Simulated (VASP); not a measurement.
# TiO (P4/mmm) in VASP: a series of runs

Runs on TiO. Level: PBE. Tasks: relaxation of cell and atoms.

All numbers are computed with VASP 6.6.1; they aren't measurements. Logs are shortened: lines on timing, memory, paths and dates and some standing lists are left out, and cuts for length are marked.

### Step 1. Starting point

It takes space group P4/mmm (No. 123, tetragonal). Conventional cell: a = 3.009 Å, b = 3.009 Å, c = 3.680 Å, α = 90.00°, β = 90.00°, γ = 90.00°. Around Ti (site symmetry 4/mmm) lie 2 O at 1.84 Å. O (site symmetry 4/mmm) has 2 Ti at 1.84 Å as nearest neighbours.

The cell was built by a generator and needn't be a form met in nature.

### Step 2. Relaxation of cell and atoms, PBE, target pressure 20 GPa, at which the enthalpy is minimised

The input, INCAR:

```
SYSTEM = TiO
PREC = Accurate
ENCUT = 600
EDIFF = 1E-6
ISMEAR = -1
SIGMA = 0.05
LREAL = .False.
LASPH = .True.
NELM = 60
ALGO = Fast
ISIF = 3
LWAVE = .False.
LCHARG = .False.
GGA = PE
IBRION = 2
NSW = 60
EDIFFG = -0.01
PSTRESS = 200
```

The input, KPOINTS:

```
Automatic mesh
0
Gamma
  9 9 7
  0 0 0
```

The input, POSCAR:

```
TiO
1.0
    3.0093900000      0.0000000000      0.0000000000
    0.0000000000      3.0093900000      0.0000000000
    0.0000000000      0.0000000000      3.6804200000
Ti O
1 1
Direct
    0.0000000000      0.0000000000      0.0000000000
    0.0000000000      0.0000000000      0.5000000000
```

Potentials or basis: VASP PAW PBE potentials, release 64 (Ti_sv, O).

On the command line:

```bash
cat potpaw_PBE.64/Ti_sv/POTCAR potpaw_PBE.64/O/POTCAR > POTCAR
mpirun -np 1 vasp_std > vasp.out
```

OUTCAR:

```text
SYSTEM = TiO
   PREC = Accurate
   ENCUT = 600
   EDIFF = 1E-6
   ISMEAR = -1
   LREAL = .False.
   LASPH = .True.
   NELM = 60
   ISIF = 3
   GGA = PE
   IBRION = 2
   NSW = 60
   EDIFFG = -0.01
   PSTRESS = 200

 ion  position               nearest neighbor table
   1  0.000  0.000  0.000-   2 1.84   2 1.84
   2  0.000  0.000  0.500-   1 1.84   1 1.84

  LATTYP: Found a simple tetragonal cell.
 ALAT       =     3.0093900000
 C/A-ratio  =     1.2229787432

  Lattice vectors:

 A1 = (   3.0093900000,   0.0000000000,   0.0000000000)
 A2 = (   0.0000000000,   3.0093900000,   0.0000000000)
 A3 = (   0.0000000000,   0.0000000000,   3.6804200000)

Analysis of symmetry for initial positions (statically):
=====================================================================
 Subroutine PRICEL returns:
 Original cell was already a primitive cell.

 Routine SETGRP: Setting up the symmetry group for a
 simple tetragonal supercell.

 Subroutine GETGRP returns: Found 16 space group operations
 (whereof 16 operations were pure point group operations)
 out of a pool of 16 trial point group operations.

The static configuration has the point symmetry D_4h.

Analysis of symmetry for dynamics (positions and initial velocities):
=====================================================================
 Subroutine PRICEL returns:
 Original cell was already a primitive cell.

 Routine SETGRP: Setting up the symmetry group for a
 simple tetragonal supercell.

 Subroutine GETGRP returns: Found 16 space group operations
 (whereof 16 operations were pure point group operations)
 out of a pool of 16 trial point group operations.

The dynamic configuration has the point symmetry D_4h.

 Subroutine INISYM returns: Found 16 space group operations
 (whereof 16 operations are pure point group operations),
 and found     1 'primitive' translations

----------------------------------------------------------------------------------------

                                     Primitive cell

  volume of cell :      33.3315

  direct lattice vectors                    reciprocal lattice vectors
     3.009390000  0.000000000  0.000000000     0.332293255  0.000000000  0.000000000
     0.000000000  3.009390000  0.000000000     0.000000000  0.332293255  0.000000000
     0.000000000  0.000000000  3.680420000     0.000000000  0.000000000  0.271708120

  length of vectors
     3.009390000  3.009390000  3.680420000     0.332293255  0.332293255  0.271708120

  position of ions in fractional coordinates (direct lattice)
     0.000000000  0.000000000  0.000000000
     0.000000000  0.000000000  0.500000000

  ion indices of the primitive-cell ions
   primitive index   ion index
                 1           1
                 2           2

----------------------------------------------------------------------------------------

 KPOINTS: Automatic mesh

Automatic generation of k-mesh.
 Grid dimensions read from file:
 generate k-points for:    9    9    7

 Generating k-lattice:

  Cartesian coordinates                     Fractional coordinates (reciprocal lattice)
     0.036921473  0.000000000  0.000000000     0.111111111  0.000000000  0.000000000
     0.000000000  0.036921473  0.000000000     0.000000000  0.111111111  0.000000000
     0.000000000  0.000000000  0.038815446     0.000000000  0.000000000  0.142857143

  Length of vectors
     0.036921473  0.036921473  0.038815446

  Shift w.r.t. Gamma in fractional coordinates (k-lattice)
     0.000000000  0.000000000  0.000000000

 Subroutine IBZKPT returns following result:
 ===========================================

 Found     60 irreducible k-points:

 Following reciprocal coordinates:
            Coordinates               Weight
  0.000000  0.000000  0.000000      1.000000
  0.111111  0.000000  0.000000      4.000000
  0.222222  0.000000  0.000000      4.000000
  0.333333  0.000000  0.000000      4.000000
  0.444444  0.000000  0.000000      4.000000
  0.111111  0.111111  0.000000      4.000000
[... 16 lines left out ...]
  0.333333  0.111111  0.142857     16.000000
  0.444444  0.111111  0.142857     16.000000
 [... further k-points ...]
   k-points           NKPTS =     60   k-points in BZ     NKDIM =     60   number of bands    NBANDS=     13
   number of dos      NEDOS =    301   number of ions     NIONS =      2
   total plane-waves  NPLWV =  17280
   dimension x,y,z NGX =    24 NGY =   24 NGZ =   30
   dimension x,y,z NGXF=    48 NGYF=   48 NGZF=   60
   ions per type =               1   1
   NGX,Y,Z   is equivalent  to a cutoff of  13.26, 13.26, 13.55 a.u.
   NGXF,Y,Z  is equivalent  to a cutoff of  26.52, 26.52, 27.10 a.u.
 SYSTEM =  TiO
   PREC   = accura    normal or accurate (medium, high low for compatibility)
   ISTART =      0    job   : 0-new  1-cont  2-samecut
   ICHARG =      2    charge: 1-file 2-atom 10-const
   ISPIN  =      1    spin polarized calculation?
   LNONCOLLINEAR =      F non collinear calculations
[... 9 lines left out ...]
   NFREE  =      1    steps in history (QN), initial steepest desc. (CG)
   ISIF   =      3    stress and relaxation
   ISYM   =      2    0-nonsym 1-usesym 2-fastsym
   POTIM  = 0.5000    time-step for ionic-motion
   TEBEG  =    0.0;   TEEND  =   0.0 temperature during run
   PSTRESS=  200.0 pullay stress
   NELECT =      18.0000    total number of electrons
   NUPDOWN=      -1.0000    fix difference up-down
   EMIN   =  10.00;   EMAX   =-10.00  energy-range for DOS
   EFERMI =   0.00;   METHOD = LEGACY
   ISMEAR =    -1;   SIGMA  =   0.05  broadening in eV -4-tet -1-fermi 0-gaus
   EFERMI_NEDOS =   21; number of points for ismear=-14 and -15
   IALGO  =     68    algorithm
   IMIX   =      4    mixing-type and parameters
     AMIX     =   0.40;   BMIX     =  1.00
     AMIX_MAG =   1.60;   BMIX_MAG =  1.00
  volume/ion in A,a.u.               =      16.67       112.47
  Fermi-wavevector in a.u.,A,eV,Ry     =   1.333156  2.519299 24.181692  1.777304
  Thomas-Fermi vector in A             =   2.462036
   LORBIT       =      0    0 simple, 1 ext, 2 COOP (PROOUT), +10 PAW based schemes
   GGA     = PE    functional components
   LHFCALC =     F    Hartree Fock is set to
   AEXX    =    0.0000 exact exchange contribution
   IVDW    =     0    specifies the selected vdW correction
   LEPSILON=     F    determine dielectric tensor
   LRPA    =     F    only Hartree local field effects (RPA)
 conjugate gradient relaxation of ions
 non-spin polarized calculation
 RMM-DIIS sequential band-by-band and
  energy-cutoff  :      600.00
  volume of cell :       33.33
 maximum number of plane-waves:      1128
   NGX = 13   NGY = 13   NGZ = 15

--------------------------------------- Ionic step        1  -------------------------------------------

 number of electron      17.9999994 magnetization

 Free energy of the ion-electron system (eV)
  ---------------------------------------------------
  ext. energy  EPLUGINS =         0.00000000
  ---------------------------------------------------
  free energy    TOTEN  =       -15.79220376 eV

  energy without entropy =      -15.77865420  energy(sigma->0) =      -15.78542898

 E-fermi :   3.7854     XC(G=0):  -9.7811

 val. band max:        3.7527843897   @ k =   0.2222   0.2222   0.0000
 cond. band min:       3.7956548404   @ k =   0.3333   0.2222   0.1429
 fundamental gap:      0.0428704507
 Fermi energy:         3.7854315447

 k-point     1 :       0.0000    0.0000    0.0000
  band No.  band energies     occupation
      1     -53.3724      2.00000
      2     -29.6583      2.00000
      3     -29.4980      2.00000
      4     -29.4980      2.00000
      5     -14.5115      2.00000
      6       1.0902      2.00000
      7       1.0933      2.00000
      8       1.9633      2.00000
      9       1.9633      2.00000
     10       3.2304      1.99997
     11       5.7712      0.00000
     12       5.7712      0.00000
     13       6.1663      0.00000
[... 473 lines left out ...]
  FREE ENERGIE OF THE ION-ELECTRON SYSTEM (eV)
  ---------------------------------------------------
  free  energy   TOTEN  =       -15.5843097590 eV

  energy  without entropy=      -15.5702899284  energy(sigma->0) =      -15.57729984

  enthalpy is  TOTEN    =       -11.9080569818 eV   P V=        3.6762527772

[... ionic steps 4 to 13 ...]

--------------------------------------- Ionic step       14  -------------------------------------------

 number of electron      18.0000001 magnetization

------------------------ aborting loop because EDIFF is reached ----------------------------------------

  FORCE on cell =-STRESS in cart. coord.  units (eV):
  Direction    XX          YY          ZZ          XY          YZ          ZX
  --------------------------------------------------------------------------------------
  -------------------------------------------------------------------------------------
  Total        3.2756886      3.2756886      3.2153248      0.0000000     -0.0000000      0.0000000
  in kB      199.6179264    199.6179264    195.9394024      0.0000000     -0.0000000      0.0000000
  external PRESSURE =      -1.6082483 kB  Pullay stress =     200.0000000 kB
[... 61 lines left out ...]
  enthalpy is  TOTEN    =       -12.1583691416 eV   P V=        3.2805640787

--------------------------------------- Ionic step       16  -------------------------------------------

 number of electron      18.0000001 magnetization

 Free energy of the ion-electron system (eV)
  ---------------------------------------------------
  ext. energy  EPLUGINS =         0.00000000
  ---------------------------------------------------
  free energy    TOTEN  =       -15.43863129 eV

  energy without entropy =      -15.42495733  energy(sigma->0) =      -15.43179431

 E-fermi :   5.5857     XC(G=0): -10.9785

 val. band max:        5.5796343673   @ k =   0.4444   0.1111   0.1429
 cond. band min:       5.6601842026   @ k =   0.3333   0.2222   0.1429
 fundamental gap:      0.0805498353
 Fermi energy:         5.5857163733

 k-point     1 :       0.0000    0.0000    0.0000
  band No.  band energies     occupation
      1     -51.0306      2.00000
      2     -27.3795      2.00000
      3     -26.9310      2.00000
      4     -26.9310      2.00000
      5     -12.8833      2.00000
      6       2.6095      2.00000
      7       3.0830      2.00000
      8       4.5301      2.00000
      9       4.5301      2.00000
     10       4.7625      2.00000
     11       8.4852      0.00000
     12       8.4852      0.00000
     13       9.2369      0.00000
[... 397 lines left out ...]
  FREE ENERGIE OF THE ION-ELECTRON SYSTEM (eV)
  ---------------------------------------------------
  free  energy   TOTEN  =       -15.4386312865 eV

  energy  without entropy=      -15.4249573324  energy(sigma->0) =      -15.43179431

  enthalpy is  TOTEN    =       -12.1583696132 eV   P V=        3.2802616733

 reached required accuracy - stopping structural energy minimisation
```

Wall time 3 min (1 thread of Intel Xeon Platinum 8488C (Sapphire Rapids), shared host); peak memory 0.17 GiB.

What came out:

```
Free energy                                            : -15.4386 eV
Relaxed volume                                         : 13.14 Å³/atom
Relaxed cell                                           : a = 2.695 Å, b = 2.695 Å, c = 3.618 Å, α = 90.00°, β = 90.00°, γ = 90.00°
Space group after relaxing (to 0.05 Å)                 : P4/mmm (No. 123)
Energy change on relaxing (the enthalpy is what falls) : +176.8 meV/atom
Ionic steps                                            : 16
Pressure after relaxing                                : 19.9 GPa
Band gap on the k mesh                                 : none (metal or under the smearing width)
```

The path:
```
step  energy change (eV)  largest force (eV/Å)  pressure (GPa)  volume (Å³)
   1              0.0000                0.0000            0.26        33.33
   2              1.4825                0.0000           69.65        24.37
   3              0.2079                0.0000           19.19        29.45
   4              0.5127                0.0000           21.27        25.27
   5              0.3490                0.0000           19.60        26.32
   6              0.3568                0.0000           19.67        26.25
   7              0.3650                0.0000           21.01        26.19
   8              0.3592                0.0000           20.24        26.23
   9              0.3550                0.0000           20.10        26.27
  10              0.3541                0.0000           20.09        26.27
  11              0.3523                0.0000           20.06        26.29
  12              0.3534                0.0000           19.98        26.28
  13              0.3540                0.0000           20.05        26.27
  14              0.3519                0.0000           19.84        26.29
  15              0.3533                0.0000           19.89        26.28
  16              0.3536                0.0000           19.95        26.28
```

Final structure:
```xyz
2
Lattice="2.6951 0.0000 0.0000 0.0000 2.6951 0.0000 0.0000 0.0000 3.6179" Properties=species:S:1:pos:R:3 pbc="T T T"
Ti    0.0000    0.0000    0.0000
O     0.0000    0.0000    1.8089
```

Levels at points of the mesh, in eV from the Fermi level:
```tsv
k point	band 5	band 6	band 7	band 8	band 9	band 10	band 11	band 12	band 13
(0.00, 0.00, 0.00)	-18.47	-2.98	-2.50	-1.06	-1.06	-0.82	2.90	2.90	3.65
```

Caveat: the cell is relaxed towards a set pressure, so the enthalpy falls and the energy may rise; the volume moved by over 15 % at a fixed basis, so the end points are rough; semilocal functionals often make such compounds metallic where correlation or magnetic order opens a gap, which also shifts bond lengths.

### Step 3. Relaxation of cell and atoms, PBE, target pressure 30 GPa, at which the enthalpy is minimised

INCAR, as its differences from that of step 2:

```diff
@@ -17,2 +17,2 @@
 EDIFFG = -0.01
-PSTRESS = 200
+PSTRESS = 300
```

KPOINTS is that of step 2.

POSCAR is that of step 2.

Potentials or basis: VASP PAW PBE potentials, release 64 (Ti_sv, O).

On the command line:

```bash
cat potpaw_PBE.64/Ti_sv/POTCAR potpaw_PBE.64/O/POTCAR > POTCAR
mpirun -np 1 vasp_std > vasp.out
```

Run time: 3.6 min. Hardware: 1 thread of Intel Xeon Platinum 8488C (Sapphire Rapids), shared host; peak memory 0.17 GiB.

Results (log left out):

```
Free energy                                            : -15.1713 eV
Relaxed volume                                         : 12.27 Å³/atom
Relaxed cell                                           : a = 2.613 Å, b = 2.613 Å, c = 3.594 Å, α = 90.00°, β = 90.00°, γ = 90.00°
Space group after relaxing (to 0.05 Å)                 : P4/mmm (No. 123)
Energy change on relaxing (the enthalpy is what falls) : +310.5 meV/atom
Ionic steps                                            : 11
Pressure after relaxing                                : 30.0 GPa
Band gap on the k mesh                                 : none (metal or under the smearing width)
```

The path:
| step | energy change (eV) | largest force (eV/Å) | pressure (GPa) | volume (Å³) |
| --- | --- | --- | --- | --- |
| 1 | 0.0000 | 0.0000 | 0.26 | 33.33 |
| 2 | 4.0225 | 0.0000 | 150.69 | 20.52 |
| 3 | 0.3524 | 0.0000 | 26.64 | 28.44 |
| 4 | 1.5569 | 0.0000 | 37.24 | 21.80 |
| 5 | 0.5394 | 0.0000 | 26.02 | 25.01 |
| 6 | 0.5570 | 0.0000 | 26.09 | 24.91 |
| 7 | 0.8472 | 0.0000 | 40.83 | 23.51 |
| 8 | 0.6264 | 0.0000 | 29.93 | 24.52 |
| 9 | 0.6279 | 0.0000 | 30.01 | 24.51 |
| 10 | 0.6148 | 0.0000 | 30.05 | 24.58 |
| 11 | 0.6209 | 0.0000 | 29.99 | 24.55 |

Final structure:
```
Ti O
1.0
     2.61323    0.00000    0.00000
     0.00000    2.61323    0.00000
     0.00000    0.00000    3.59430
Ti O
1 1
Direct
  0.00000 0.00000 0.00000
  0.00000 0.00000 0.50000
```

Levels at points of the mesh, in eV from the Fermi level:
```csv
k point,band 5,band 6,band 7,band 8,band 9,band 10,band 11,band 12,band 13
"(0.00, 0.00, 0.00)",-18.64,-3.07,-2.50,-0.97,-0.86,-0.86,3.16,3.16,4.04
```

Caveat: the cell is relaxed towards a set pressure, so the enthalpy falls and the energy may rise; the volume moved by over 15 % at a fixed basis, so the end points are rough; semilocal functionals often make such compounds metallic where correlation or magnetic order opens a gap, which also shifts bond lengths.

### Step 4. Relaxation of cell and atoms, PBE, target pressure 5 GPa, at which the enthalpy is minimised

INCAR, as its differences from that of step 3:

```diff
@@ -2,3 +2,3 @@
 PREC = Accurate
-ENCUT = 600
+ENCUT = 350
 EDIFF = 1E-6
@@ -17,2 +17,3 @@
 EDIFFG = -0.01
-PSTRESS = 300
+PSTRESS = 50
+BMIX = 3.0
```

The input, KPOINTS:

```
regular mesh
0
Gamma
  9 9 7
  0 0 0
```

POSCAR is that of step 3.

On the command line:

```bash
cat potpaw_PBE.64/Ti_sv/POTCAR potpaw_PBE.64/O/POTCAR > POTCAR
mpirun -np 1 vasp_std > vasp.out
```

Wall time 1.7 min (1 thread of Intel Xeon Platinum 8488C (Sapphire Rapids), shared host); peak memory 0.14 GiB.

The run converged, but a check on its numbers failed (symmetry, net force, bounds or a known fault of this set-up), so they aren't taken as properties of the crystal.

Caveat: the cutoff lies under the usual one of these potentials, so the numbers hold a large basis-set error; the cell is relaxed towards a set pressure, so the enthalpy falls and the energy may rise; semilocal functionals often make such compounds metallic where correlation or magnetic order opens a gap, which also shifts bond lengths.

### Step 5. Relaxation of cell and atoms, PBE

INCAR, as its differences from that of step 4:

```diff
@@ -2,3 +2,3 @@
 PREC = Accurate
-ENCUT = 350
+ENCUT = 600
 EDIFF = 1E-6
@@ -17,3 +17,2 @@
 EDIFFG = -0.01
-PSTRESS = 50
-BMIX = 3.0
+PSTRESS = 0
```

The input, KPOINTS:

```
Automatic mesh
0
Gamma
  9 9 7
  0 0 0
```

POSCAR is that of step 4.

On the command line:

```bash
cat potpaw_PBE.64/Ti_sv/POTCAR potpaw_PBE.64/O/POTCAR > POTCAR
mpirun -np 1 vasp_std > vasp.out
```

Run time: 40 s. Hardware: 1 thread of Intel Xeon Platinum 8488C (Sapphire Rapids), shared host; peak memory 0.16 GiB.

The run converged. Its results:

| Property | Result |
| --- | --- |
| Free energy | -15.7923 eV |
| Relaxed volume | 16.68 Å³/atom |
| Relaxed cell | a = 3.009 Å, b = 3.009 Å, c = 3.683 Å, α = 90.00°, β = 90.00°, γ = 90.00° |
| Space group after relaxing (to 0.05 Å) | P4/mmm (No. 123) |
| Energy gained by relaxing | 0.0 meV/atom |
| Ionic steps | 4 |
| Pressure after relaxing | 0.0 GPa |
| Band gap on the k mesh | none (metal or under the smearing width) |

Stress tensor (GPa, compression positive):
```
-0.06  0.00  0.00
 0.00 -0.06  0.00
 0.00  0.00  0.05
```

Final structure:
```cif
data_structure
_symmetry_space_group_name_H-M 'P 1'
_symmetry_Int_Tables_number 1
_cell_length_a 3.0093
_cell_length_b 3.0093
_cell_length_c 3.6832
_cell_angle_alpha 90.000
_cell_angle_beta 90.000
_cell_angle_gamma 90.000
_cell_volume 33.35
loop_
_atom_site_label
_atom_site_type_symbol
_atom_site_fract_x
_atom_site_fract_y
_atom_site_fract_z
_atom_site_occupancy
Ti1 Ti 0.00000 0.00000 0.00000 1
O1 O 0.00000 0.00000 0.50000 1
```

Levels at points of the mesh, in eV from the Fermi level:
```
           k point  band 5  band 6  band 7  band 8  band 9  band 10  band 11  band 12  band 13
(0.00, 0.00, 0.00)  -18.29   -2.69   -2.69   -1.81   -1.81    -0.56     1.99     1.99     2.38
```

Caveat: semilocal functionals often make such compounds metallic where correlation or magnetic order opens a gap, which also shifts bond lengths.

### Step 6. The runs side by side

| cell | target pressure | gap on the mesh (eV) | pressure (GPa) |
| --- | --- | --- | --- |
| relaxed to 20 GPa | 20 GPa | none | 19.9 |
| relaxed to 30 GPa | 30 GPa | none | 30.0 |
| relaxed | - | none | 0.0 |

Alike in all rows: task relaxation of cell and atoms; level PBE; potentials or basis VASP PAW PBE potentials, release 64 (Ti_sv, O); no spin polarisation; k mesh 9 × 9 × 7; cutoff (eV) 600; smearing fermi-dirac 0.05 eV.

Caveats: semilocal functionals often make such compounds metallic where correlation or magnetic order opens a gap, which also shifts bond lengths; the cell is relaxed towards a set pressure, so the enthalpy falls and the energy may rise (some runs); the volume moved by over 15 % at a fixed basis, so the end points are rough (some runs).

Total energies depend on the potentials used, so only differences within one code and one set of settings carry meaning.
